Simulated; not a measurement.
Notes on Sn4Sb3

```yaml
crystal:
  lattice:
    - [0.00000, 4.58794, 0.00000]
    - [6.90451, -2.29397, 0.00000]
    - [1.39583, 0.00000, -5.69139]
  atoms:
    - { symbol: Sb, position: [0.22000, 0.44000, 0.65000] }
    - { symbol: Sb, position: [0.78000, 0.56000, 0.35000] }
    - { symbol: Sn, position: [0.18000, 0.36000, 0.20000] }
    - { symbol: Sn, position: [0.82000, 0.64000, 0.80000] }
    - { symbol: Sb, position: [0.00000, 0.00000, 0.00000] }
    - { symbol: Sn, position: [0.42800, 0.85600, 0.32500] }
    - { symbol: Sn, position: [0.57200, 0.14400, 0.67500] }
```

Level: PBE, no spin polarisation; 420 eV; 6×6×5 Γ-centred mesh; fermi-dirac occupations (width 0.0748 eV); the program, fixed geometry.

(1) What does the stress say?

(2) What do density and ELF say about some of the short contacts?

(3) Is there a gap?

(4) How is the charge shared?

Origin: a known structure type with other elements, at an estimated volume, so it need not be a known compound. Caveats: atoms or cell far from equilibrium.

Results:

(1) The pressure is 16.4 GPa (compression positive), so with the atoms held at these fractions the cell would first expand; the forces are large, so a full relaxation may end otherwise. The principal stresses 13.9, 17.5, 17.9 GPa differ, so its shape would change too.

(2) Sb–Sn at 2.82 Å: least valence density 0.34 e/Å³ and ELF 0.43 there. Sb–Sb at 2.89 Å: least valence density 0.31 e/Å³ and ELF 0.39 there. Sn–Sn at 3.18 Å: least valence density 0.20 e/Å³ and ELF 0.51 there. These are pseudo-fields; inside the PAW spheres they differ from the all-electron ones.

(3) It is a metal, with about 4 states/eV a cell as the mean within 0.25 eV of the Fermi level, mostly Sn p (52 %) and Sb p (28 %).

(4) Bader charges in e: Sn +0.16 to +0.19, Sb -0.23. In the mean Sn gives up most and Sb takes most.

Timing: the run behind this (7 atoms in its input) needed 1.7 min of wall time on one thread (processor not recorded). The program was a development build.
